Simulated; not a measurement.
# CrTe2 (R-3m): a series of runs

Aim: see how the results for CrTe2 move with the level of theory and the settings. Levels: PBEsol+U, PBE+U. Tasks: single point.

Program: an electronic-structure code. These are calculated values, not measurements. Logs are shortened: lines on timing, memory, paths and dates and some standing lists are left out, and cuts for length are marked.

**1. Starting point**

It takes space group R-3m (No. 166, trigonal). Conventional cell: a = 3.996 Å, b = 3.996 Å, c = 18.124 Å, α = 90.00°, β = 90.00°, γ = 120.00°. Cr (site symmetry -3m) has 6 Te at 2.74 Å as nearest neighbours. Te (site symmetry 3m) has 3 Cr at 2.74 Å as nearest neighbours.

The cell was built by a generator and needn't be a form met in nature.

**2. Single point, PBEsol+U, collinear spin, ferromagnetic start**

Contents of input.yaml:

```yaml
crystal:
  lattice:
    - [1.99820935, 1.1536667, 6.04133942]
    - [-1.99820935, 1.1536667, 6.04133942]
    - [0.0, -2.30733341, 6.04133942]
  atoms:
    - { symbol: Cr, position: [0.0, 0.0, 0.0], spin: 3.0 }
    - { symbol: Te, position: [0.252, 0.252, 0.252] }
    - { symbol: Te, position: [0.748, 0.748, 0.748] }
hamiltonian:
  xc: pbesol
  pseudopotentials: { kind: paw }
  hubbard: { sites: [{ species: Cr, l: d, u_eff: 8.0 }] }
magnetization:
  spin_polarized: true
kpoints:
  mp_grid: { grid: [6, 6, 6] }
scf:
  occupations: { method: gaussian, width: 0.05 }
output:
  forces: true
  stress: true
  eigenvalues: true
```

Potentials or basis: built-in PAW.

Started as:

```console
$ dft run input.yaml --threads 2 --pin off --max-ram 5632MiB --backend cpu --events-out ev --progress --plain --runs-dir out
```

Output:

```text
Warning: RAYON_NUM_THREADS=2 ignored (pool sized by the plan → 2); use --threads N
basis.fft_grid_basis auto: the FFT boxes are laid along the combinations [[1, 0, -1], [0, 1, -1], [0, 0, 1]] of the cell's own vectors, 3.996, 3.996 and 6.467 Å long. The dense box has 27×27×45 points. Along the cell's own vectors, as sized, it would have 45×45×45, 2.78 times as many. Of the 12 symmetry operations that the crystal satisfies within crystal.symmetry.tolerance (time reversal apart; of a slab, those that keep its plane) the dense box along the cell's own vectors carries 12, and the one as laid loses 8 of those. basis.fft_grid_basis: typed keeps the cell's own vectors: state it where this run's energies or levels are differenced outside the engine with another run's, or held beside a run that keeps those vectors.
Cr: projections on atomic orbitals take those of the free atom [Ne] 3s2 3p6 3d5 4s1, of charge +0.00 (hamiltonian.pseudopotentials.projection_atoms); the dataset's partial waves leave at most 7.0e-7 of an orbital's norm unspanned inside its sphere
Te: projections on atomic orbitals take those of the free atom [Kr] 4d10 5s2 5p4, of charge +0.00 (hamiltonian.pseudopotentials.projection_atoms); the dataset's partial waves leave at most 7.8e-6 of an orbital's norm unspanned inside its sphere
Engine: dft, aarch64-unknown-linux-gnu
Pseudopotentials: kind: paw
Pseudopotential: Cr, paw, valence charge 14, recommended cutoff 420 eV (normal), Cr.paw
Pseudopotential: Te, paw, valence charge 16, recommended cutoff 420 eV (normal), Te.paw
Functional definition: PBEsol
  exchange = pbesol_x
  correlation = pbesol_c
Crystal: 3 atoms, lattice volume = 83.561 Å³
Basis set: ecut = 420 eV, 1659 PW (Γ), FFT grids on a1−a3, a2−a3, a3, exchange–correlation on 54×54×90 points (8 copies of the dense FFT grid, shifted against one another)
Bands: 30, of which v1, the nominal top of the filled ones, is band 23 counted from 1 (22 counted from 0)
Symmetry: 12 space group operations
Space group: R-3m (ITA 166), of the structure as read, at distance tolerance 4.4e-5 Å
Magnetic group: BNS 166.97 (UNI 1327), of the structure as read, at distance tolerance 4.4e-5 Å
k-points: 32 of 216
Non-local potential: Cr, projectors of the file, l = 0: 3, l = 1: 2, l = 2: 3, l = 3: 1
Non-local potential: Te, projectors of the file, l = 0: 2, l = 1: 2, l = 2: 2, l = 3: 2
PAW form: soft (Blöchl's): semilocal exchange-correlation on the pseudo side does not see the compensation charge
PAW frozen core: Cr, regenerated for the run's functional, and the local potential with it (the file was generated under x = pbe(κ = 0.804, μ = 0.2195149727645171), c = pbe(β = 0.06672455060314922))
PAW frozen core: Te, regenerated for the run's functional, and the local potential with it (the file was generated under x = pbe(κ = 0.804, μ = 0.2195149727645171), c = pbe(β = 0.06672455060314922))
PAW one-centre angular grid: Cr, 590 points (default); XC on 64 Gauss nodes
PAW one-centre angular grid: Te, 590 points (default); XC on 64 Gauss nodes
Initial density: superposition of atomic densities (chi_scale 0.1, normalization cell)
Starting moments: Σ|m| = 3 μB on 1 of 3 sites
Initial wavefunctions: pseudopotential atomic-orbital guess
Functional: x = pbesol(κ = 0.804, μ = 0.12345679012345678), c = pbesol(β = 0.046)
SCF iter   1: F=—  HF=-17147.809225 eV  |F-HF|=—  |Δ(HF+E_count)|=         —  Δρ=3.69e-2 (↑3.09e-2 ↓3.69e-2)  dr2=3.19e0  dr2_m=2.36e-1  M=3.066 μB ∫|m|=4.354 μB  β_m=1.00  ethr=3.10e-3  ⟨swp⟩=6.6  Hψ=8219  notcnv=0
preconditioner: auto → Kerker (q_TF=auto, 2.470 Å⁻¹)  [metal: Δε(μ)=0.016 eV  Ē_g=9.063 eV  σ=0.050 eV  W_gap=0.18  n_scr=22 (ndim 8)  ℏωp=17.2 eV  f_vac=0.020  D(μ)=2.63/eV (n_scr^D=22)]
spin=Collinear: Kerker preconditioning applied to the charge; magnetization (m = ρ↑ − ρ↓) channel mixes plain (no charge-response kernel on spin).
SCF iter   2: F=—  HF=-17148.186697 eV  |F-HF|=—  |Δ(HF+E_count)|=   3.77e-1  Δρ=2.09e-2 (↑1.18e-2 ↓2.09e-2)  dr2=3.41e-1  dr2_m=1.54e-1  M=3.158 μB ∫|m|=4.971 μB  β_m=1.00  ethr=3.10e-3  ⟨swp⟩=2.6  Hψ=3792  notcnv=0  defer=101
SCF iter   3: F=—  HF=-17148.342189 eV  |F-HF|=—  |Δ(HF+E_count)|=   1.55e-1  Δρ=7.59e-3 (↑7.59e-3 ↓6.95e-3)  dr2=1.29e-1  dr2_m=1.75e-2  M=3.141 μB ∫|m|=5.186 μB  β_m=1.00  ethr=7.41e-4  ⟨swp⟩=2.1  Hψ=2493  notcnv=0  defer=103
SCF iter   4: F=—  HF=-17148.487765 eV  |F-HF|=—  |Δ(HF+E_count)|=   1.46e-1  Δρ=2.05e-3 (↑2.05e-3 ↓1.90e-3)  dr2=1.45e-2  dr2_m=6.13e-4  M=3.113 μB ∫|m|=5.270 μB  β_m=1.00  ethr=2.81e-4  ⟨swp⟩=2.9  Hψ=3836  notcnv=0  defer=105
SCF iter   5: F=—  HF=-17148.604233 eV  |F-HF|=—  |Δ(HF+E_count)|=   1.16e-1  Δρ=3.53e-3 (↑3.53e-3 ↓1.28e-3)  dr2=2.14e-2  dr2_m=3.27e-3  M=3.123 μB ∫|m|=5.341 μB  β_m=1.00  ethr=3.15e-5  ⟨swp⟩=2.1  Hψ=3620  notcnv=0  defer=105
SCF iter   6: F=—  HF=-17148.655507 eV  |F-HF|=—  |Δ(HF+E_count)|=   5.13e-2  Δρ=1.49e-3 (↑1.49e-3 ↓7.89e-4)  dr2=3.12e-3  dr2_m=1.91e-4  M=3.113 μB ∫|m|=5.344 μB  β_m=1.00  ethr=3.15e-5  ⟨swp⟩=3.4  Hψ=3720  notcnv=0  defer=105
SCF iter   7: F=—  HF=-17148.693530 eV  |F-HF|=—  |Δ(HF+E_count)|=   3.80e-2  Δρ=1.09e-3 (↑5.07e-4 ↓1.09e-3)  dr2=1.13e-3  dr2_m=2.09e-4  M=3.124 μB ∫|m|=5.362 μB  β_m=1.00  ethr=6.78e-6  ⟨swp⟩=2.1  Hψ=2532  notcnv=0  defer=103
SCF iter   8: F=—  HF=-17148.711827 eV  |F-HF|=—  |Δ(HF+E_count)|=   1.83e-2  Δρ=4.28e-4 (↑4.28e-4 ↓3.99e-4)  dr2=8.58e-5  dr2_m=1.14e-4  M=3.131 μB ∫|m|=5.377 μB  β_m=1.00  ethr=2.47e-6  ⟨swp⟩=2.0  Hψ=3475  notcnv=0  defer=103
SCF iter   9: F=—  HF=-17148.721383 eV  |F-HF|=—  |Δ(HF+E_count)|=   9.56e-3  Δρ=3.17e-4 (↑3.17e-4 ↓1.76e-4)  dr2=2.92e-5  dr2_m=4.18e-5  M=3.136 μB ∫|m|=5.387 μB  β_m=0.30  ethr=1.87e-7  ⟨swp⟩=2.1  Hψ=3573  notcnv=0  defer=101
Mixer restart at iter 9: flushing history
spin-set hold released at iteration 9 (site moments contracting): the magnetisation degrees of freedom join the quasi-Newton model from the next iteration; the mixer history was flushed
SCF iter  10: F=—  HF=-17148.726985 eV  |F-HF|=—  |Δ(HF+E_count)|=   5.60e-3  Δρ=6.40e-4 (↑6.40e-4 ↓2.08e-4)  dr2=1.92e-4  dr2_m=1.32e-4  M=3.140 μB ∫|m|=5.396 μB  β_m=0.65  ethr=6.36e-8  ⟨swp⟩=2.2  Hψ=3280  notcnv=0  defer=101
SCF iter  11: F=—  HF=-17148.733523 eV  |F-HF|=—  |Δ(HF+E_count)|=   6.54e-3  Δρ=3.29e-4 (↑3.29e-4 ↓2.06e-4)  dr2=7.68e-5  dr2_m=1.08e-5  M=3.148 μB ∫|m|=5.417 μB  β_m=0.62  ethr=6.36e-8  ⟨swp⟩=3.2  Hψ=4199  notcnv=0  defer=101
SCF iter  12: F=—  HF=-17148.733518 eV  |F-HF|=—  |Δ(HF+E_count)|=   5.14e-6  Δρ=2.68e-4 (↑2.68e-4 ↓8.06e-5)  dr2=7.68e-5  dr2_m=1.96e-5  M=3.149 μB ∫|m|=5.421 μB  β_m=0.71  ethr=6.36e-8  ⟨swp⟩=2.1  Hψ=3535  notcnv=0  defer=100
SCF iter  13: F=—  HF=-17148.733530 eV  |F-HF|=—  |Δ(HF+E_count)|=   1.25e-5  Δρ=6.95e-5 (↑6.95e-5 ↓5.01e-5)  dr2=4.48e-6  dr2_m=2.10e-6  M=3.148 μB ∫|m|=5.422 μB  β_m=0.86  ethr=6.36e-8  ⟨swp⟩=2.0  Hψ=2896  notcnv=0  defer=100
SCF iter  14: F=—  HF=-17148.733535 eV  |F-HF|=—  |Δ(HF+E_count)|=   4.82e-6  Δρ=2.66e-5 (↑2.66e-5 ↓1.44e-5)  dr2=7.13e-7  dr2_m=2.58e-7  M=3.148 μB ∫|m|=5.423 μB  β_m=0.93  ethr=9.74e-9  ⟨swp⟩=2.0  Hψ=2291  notcnv=0  defer=100
iter 15 met the thresholds in force, and the SCF goes on: an eigenvalue changes by 1.44 meV, over its tolerance of 0.50 meV (output.eigenvalues, Limitations)
SCF iter  15: F=-17148.733536 eV  HF=-17148.733536 eV  |F-HF|=2.23e-8  |Δ(HF+E_count)|=   5.57e-7  Δρ=7.08e-6 (↑7.08e-6 ↓2.48e-6)  dr2=8.64e-8  dr2_m=1.26e-8  M=3.148 μB ∫|m|=5.423 μB  β_m=0.96  ethr=2.17e-10  ⟨swp⟩=9.6  Hψ=8522  notcnv=0
SCF iter  16: F=-17148.733536 eV  HF=-17148.733536 eV  |F-HF|=1.71e-9  |Δ(HF+E_count)|=   2.42e-8  Δρ=1.53e-6 (↑1.53e-6 ↓9.43e-7)  dr2=1.17e-8  dr2_m=2.49e-10  M=3.148 μB ∫|m|=5.423 μB  ethr=1.88e-10  ⟨swp⟩=2.5  Hψ=5911  notcnv=0
SCF 1 converged in 16 iterations: F = -17148.733536 eV  dr2 = 1.17e-8
SCF converged after 16 iterations
an eigenvalue changed by more than its tolerance at an iteration that met the thresholds in force, so the SCF went on 1 time: the last check found none over its tolerance
Magnetization: 3.1481 μB (24.5741 up, 21.4259 down)
Absolute magnetization: 5.4293 μB (∫|ρ↑−ρ↓|, with the PAW one-centre terms)
Spin contamination: 1.0404 ħ² per cell (⟨S²⟩ above its minimum at these occupations)
Per-site moments (μB) at R_I (Å): [(3.907464260049443, 1.129430680583385), (-0.3355107450575499, 1.129430680583385), (-0.33551074505755024, 1.1294306805833851)]
Free energy (F): -17148.733536 eV
Harris-Foulkes:  -17148.733536 eV  (|F-HF|=1.71e-9)
Internal energy: -17148.730874 eV  (E = F + TS)
E sigma→0 (E₀):  -17148.732205 eV
Entropy (-TS):   -0.002662 eV (-0.887 meV/atom)
Fermi energy:    8.934542 eV
--- Per-component energies (eV) ---
  E_band       = -783.664556
  E_kinetic    = 705.794597
  E_local      = -4627.819119  (includes V_loc(G=0)·N_el)
  E_nonlocal   = -527.260892
  E_hartree    = 2536.290738
  E_xc         = -383.574268
  E_vxc        = -383.486724  (∫ρ·V_xc dr)
  E_hubbard    = 2.308292  (on-site DFT+U / exact-exchange correction)
  E_vhub       = -14.937042  (the Hubbard potential's part of the band-sum identity)
  E_paw        = -10343.043612  (= ΣΔE_a)
  E_vpaw       = -1008.529967  (= ΣTr[D̂ρ^β])
  E_aug_tail   = -0.000004  (compensation charges beyond the density's cutoff)
  E_ewald      = -4512.336236
  E_core_change = 0.909630  (= ΣΔE_core)
  E_smearing   = -0.002662  (= −TS)
  E_closure    = -0.000000  (closes the sum)
  Σ components = -17148.733536   (vs F -17148.733536, Δ=0.00e0)
--- Forces (eV/Å), atoms counted from 1 ---
  atom   1  Cr     0.00000000    -0.00000000    -0.00000000
  atom   2  Te     0.00000000     0.00000000    -0.67278607
  atom   3  Te    -0.00000000    -0.00000000     0.67278607
  max |Σ_I F_I| component: 2.22e-16 eV/Å
--- Stress (GPa, compression-positive) ---
        3.720639      -0.000000       0.000000
       -0.000000       3.720639       0.000000
        0.000000       0.000000       2.540694
  P = ⅓ Tr σ = 3.3273 GPa (33.273 kbar)
--- Band table (eV; the first three rows and the last of 64) ---
  k-point 0 ↑: bands = ["-62.6216", "-34.1519", "-34.1519", "-34.1388", "-27.3292", "-27.3292", "-27.3277", "-27.3252", "-27.3200", "-27.3200", "-27.2956", "-27.2956", "-27.2908", "-27.2908", "-3.0566", "-1.0624", "2.9497", "3.9640", "3.9640", "4.9734", "4.9734", "6.2255", "9.8237", "9.8237", "10.5652", "10.7999", "10.7999", "13.2496", "14.4676", "15.3542"]
  k-point 1 ↑: bands = ["-62.6214", "-34.1531", "-34.1523", "-34.1388", "-27.3285", "-27.3279", "-27.3269", "-27.3251", "-27.3215", "-27.3204", "-27.2948", "-27.2939", "-27.2913", "-27.2902", "-2.7925", "-1.1167", "3.2045", "3.8106", "4.1218", "4.8957", "5.0878", "6.2347", "8.3584", "9.2842", "9.3622", "10.5551", "10.5644", "13.9605", "15.4626", "16.0203"]
  k-point 2 ↑: bands = ["-62.6216", "-34.1553", "-34.1529", "-34.1388", "-27.3266", "-27.3264", "-27.3253", "-27.3245", "-27.3235", "-27.3217", "-27.2938", "-27.2919", "-27.2907", "-27.2890", "-2.1494", "-1.2159", "3.3329", "3.8690", "4.3852", "4.8883", "5.2359", "6.2020", "6.6718", "7.7779", "8.3862", "9.9962", "10.3275", "13.5776", "15.0682", "16.8522"]
  k-point 31 ↓: bands = ["-58.7031", "-30.2812", "-30.2812", "-30.2564", "-27.4009", "-27.4005", "-27.3991", "-27.3991", "-27.3949", "-27.3949", "-27.3796", "-27.3796", "-27.3782", "-27.3782", "-2.7958", "-2.1738", "6.8500", "7.2655", "8.4936", "8.4936", "9.1576", "9.1576", "14.0744", "14.0977", "14.7337", "14.7337", "15.8942", "15.8942", "16.4708", "16.4708"]
Occupation matrices written to <dir>
```

Run time: 9.4 s. Hardware: 2 threads of Arm Neoverse V2, shared host; peak memory 0.5 GiB.

Results:

| Property | Result |
| --- | --- |
| Free energy | -17148.7335 eV |
| Pressure | 3.3 GPa |
| Largest force | 0.673 eV/Å |
| Band gap on the k mesh | none (metal or under the smearing width) |
| Net moment | 3.15 μB per cell |
| Absolute moment | 5.43 μB per cell |
| Site moments | Cr +3.91; Te -0.34 μB |

Forces in eV/Å, atoms in the order of the input:
```
Cr   0.000  0.000  0.000
Te   0.000  0.000 -0.673
Te   0.000  0.000  0.673
```

Eigenvalues of the final occupation matrices:
```
  site  spin  trace               eigenvalues
site 1     1   4.61  0.82 0.82 0.99 0.99 0.99
site 1     2   0.28  0.02 0.03 0.03 0.10 0.10
```

Caveat: the magnetic or orbital state may not be the lowest; a cell with one magnetic atom can't hold antiferromagnetic order, which such compounds often take; the PAW data sets come from PBE, with cores solved anew for the run's functional, which leaves a small shift of forces and pressure; the U is typed as a test and isn't derived for this compound.

**3. Single point, PBE+U, collinear spin, ferromagnetic start**

Edit input.yaml of step 2 so:

```diff
@@ -10,5 +10,5 @@
 hamiltonian:
-  xc: pbesol
+  xc: pbe
   pseudopotentials: { kind: paw }
-  hubbard: { sites: [{ species: Cr, l: d, u_eff: 8.0 }] }
+  hubbard: { sites: [{ species: Cr, l: d, u_eff: 7.0 }] }
 magnetization:
```

Potentials or basis: built-in PAW.

Started as:

```console
$ dft run input.yaml --threads 2 --pin off --max-ram 5632MiB --backend cpu --events-out ev --progress --plain --runs-dir out
```

It took 7.4 s on 2 threads of Arm Neoverse V2, shared host; peak memory 0.5 GiB.

The run converged. Its results:

* Free energy: -17334.7502 eV
* Pressure: 5.3 GPa
* Largest force: 0.705 eV/Å
* Band gap on the k mesh: none (metal or under the smearing width)
* Net moment: 3.02 μB per cell
* Absolute moment: 5.39 μB per cell
* Site moments: Cr +3.84; Te -0.35 μB

Forces on the atoms (eV/Å):
```
Cr   0.000  0.000  0.000
Te   0.000  0.000 -0.705
Te   0.000  0.000  0.705
```

Stress tensor (GPa, compression positive):
```
5.49 0.00 0.00
0.00 5.49 0.00
0.00 0.00 5.00
```

Levels at points of the mesh, in eV from the Fermi level:
Spin up:
| k point | band 22 | band 23 | band 24 | band 25 | band 26 | band 27 | band 28 | band 29 |
| --- | --- | --- | --- | --- | --- | --- | --- | --- |
| (0.00, 0.00, 0.00) | -2.56 | 0.93 | 0.93 | 1.69 | 1.95 | 1.95 | 4.41 | 5.65 |
| (0.00, 0.00, -0.50) | -3.16 | -2.30 | -1.61 | -1.03 | 0.77 | 1.41 | 4.95 | 5.03 |
| (0.00, -0.50, -0.50) | -3.12 | -2.42 | -1.45 | -0.59 | 2.27 | 2.33 | 3.46 | 5.29 |
| (-0.50, -0.50, -0.50) | -1.25 | -1.16 | 0.56 | 0.56 | 2.27 | 2.27 | 5.00 | 6.36 |
Spin down:
```tsv
k point	band 17	band 18	band 19	band 20	band 21	band 22	band 23	band 24	band 25	band 26
(0.00, 0.00, 0.00)	-4.33	-0.78	-0.78	0.58	0.58	1.28	4.63	5.35	5.35	5.61
(0.00, 0.00, -0.50)	-3.86	-3.38	-1.80	-1.79	-1.18	-0.95	4.29	5.07	5.69	5.74
(0.00, -0.50, -0.50)	-4.60	-4.03	-1.66	-0.84	-0.33	0.06	3.64	4.12	5.33	5.99
(-0.50, -0.50, -0.50)	-2.10	-1.64	-0.56	-0.56	0.21	0.21	4.98	5.22	5.30	5.30
```

Eigenvalues of the final occupation matrices:
```
  site  spin  trace               eigenvalues
site 1     1   4.57  0.80 0.80 0.99 0.99 0.99
site 1     2   0.32  0.03 0.03 0.03 0.12 0.12
```

Caveat: the magnetic or orbital state may not be the lowest; a cell with one magnetic atom can't hold antiferromagnetic order, which such compounds often take; the U is typed as a test and isn't derived for this compound.

**4. Single point, PBE+U, collinear spin, program default start**

Edit input.yaml of step 3 so:

```diff
@@ -6,3 +6,3 @@
   atoms:
-    - { symbol: Cr, position: [0.0, 0.0, 0.0], spin: 3.0 }
+    - { symbol: Cr, position: [0.0, 0.0, 0.0] }
     - { symbol: Te, position: [0.252, 0.252, 0.252] }
@@ -15,2 +15,4 @@
   spin_polarized: true
+  initial_magnetization: 0.0
+  spin_locking: { lock_magnetization: hard }
 kpoints:
```

Started as:

```console
$ dft run input.yaml --threads 2 --pin off --max-ram 5632MiB --backend cpu --events-out ev --progress --plain --runs-dir out
```

It took 8.1 min on 2 threads of Arm Neoverse V2, shared host; peak memory 1.5 GiB.

Results (log left out):

| Item | Value |
| --- | --- |
| Free energy | -17332.9445 eV |
| Pressure | 5.6 GPa |
| Largest force | 0.576 eV/Å |
| Net moment | 0.00 μB per cell |
| Absolute moment | 4.65 μB per cell |
| Site moments | Cr +1.95; Te -0.57 μB |

Forces in eV/Å, atoms in the order of the input:
```
Cr   0.000  0.000  0.000
Te  -0.002  0.001 -0.576
Te   0.002 -0.001  0.576
```

Stress tensor (GPa, compression positive):
```
 5.73 -0.03 -0.01
-0.03  5.70  0.00
-0.01  0.00  5.43
```

Eigenvalues of the final occupation matrices:
```csv
site,spin,trace,eigenvalues
site 1,1,3.54,0.03 0.78 0.78 0.98 0.98
site 1,2,1.38,0.03 0.03 0.16 0.16 0.99
```

Caveat: the magnetic or orbital state may not be the lowest; the total moment is fixed, so each spin has its own Fermi level; the U is typed as a test and isn't derived for this compound; the thresholds are loose for stress.

**5. Summary**

```csv
level,spin,U,fixed moment (μB),gap on the mesh (eV),pressure (GPa),moment (μB),largest force (eV/Å)
PBEsol+U,"collinear, ferromagnetic start",Cr d U = 8 eV,-,none,3.3,3.15,0.67
PBE+U,"collinear, ferromagnetic start",Cr d U = 7 eV,-,none,5.3,3.02,0.71
PBE+U,"collinear, program default start",Cr d U = 7 eV,0,-,5.6,0.00,0.58
```

Alike in all rows: task single point; potentials or basis built-in PAW; cell as given; k mesh 6 × 6 × 6; cutoff (eV) 420; smearing gaussian 0.05 eV.

The pressure there spans 3.3 GPa (PBEsol+U) to 5.6 GPa (PBE+U); a positive pressure means that this level wants a larger cell, a negative one a smaller.

Caveats: the magnetic or orbital state may not be the lowest; the U is typed as a test and isn't derived for this compound; a cell with one magnetic atom can't hold antiferromagnetic order, which such compounds often take (some runs); the PAW data sets come from PBE, with cores solved anew for the run's functional, which leaves a small shift of forces and pressure (some runs); the total moment is fixed, so each spin has its own Fermi level (some runs); the thresholds are loose for stress (some runs).

Total energies depend on the potentials used, so only differences within one code and one set of settings carry meaning.
